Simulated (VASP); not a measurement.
**BN: single point with PBE+D4**

**Experimental background.**

From a printed reference work, monograph, for a bulk crystal of BN at 300 K: band gap 6.4 eV (indirect).

The system is BN.

```
B N
1.0
     0.00000    1.80349    1.80349
     1.80349    0.00000    1.80349
     1.80349    1.80349    0.00000
B N
1 1
Direct
  0.00000 0.00000 0.00000
  0.25000 0.25000 0.25000
```

| Property | Result |
| --- | --- |
| Program | VASP 6.6.1 |
| Task | single point |
| Functional | PBE |
| Dispersion | D4 |
| Potentials or basis | VASP PAW PBE potentials, release 64 (B, N) |
| Cutoff | 600 eV |
| k mesh | 8 × 8 × 8 |
| Occupations | gaussian, width 0.01 eV |
| Spin | no spin polarisation |

```yaml
Pressure: 0.0 GPa
Band_gap_on_the_k_mesh: 4.47 eV (least direct gap 8.85 eV)
Dispersion_energy_per_atom: -0.240 eV
```

Levels at points of the mesh, in eV from the valence-band top:
```csv
k point,band 1,band 2,band 3,band 4,band 5,band 6,band 7,band 8
"(0.00, 0.00, 0.00)",-20.31,0.00,0.00,0.00,8.85,8.85,8.85,10.46
"(0.50, 0.00, 0.00)",-16.06,-10.75,-1.95,-1.95,10.23,10.74,10.74,15.33
"(0.50, 0.50, 0.00)",-14.68,-8.96,-4.94,-4.94,4.47,9.27,18.02,18.02
```

It took 12 s on 1 thread of Intel Xeon 8481C (shared host), peak memory 0.12 GiB.

Against the measured gap of BN, 6.4 eV (indirect; 300 K; a printed reference work, monograph), the calculated 4.47 eV is off by -1.93 eV. The value is that of PBE+D4 on a finite k mesh, which can miss the band edges, without temperature or zero-point motion. Semilocal functionals fall short of measured gaps as a rule.
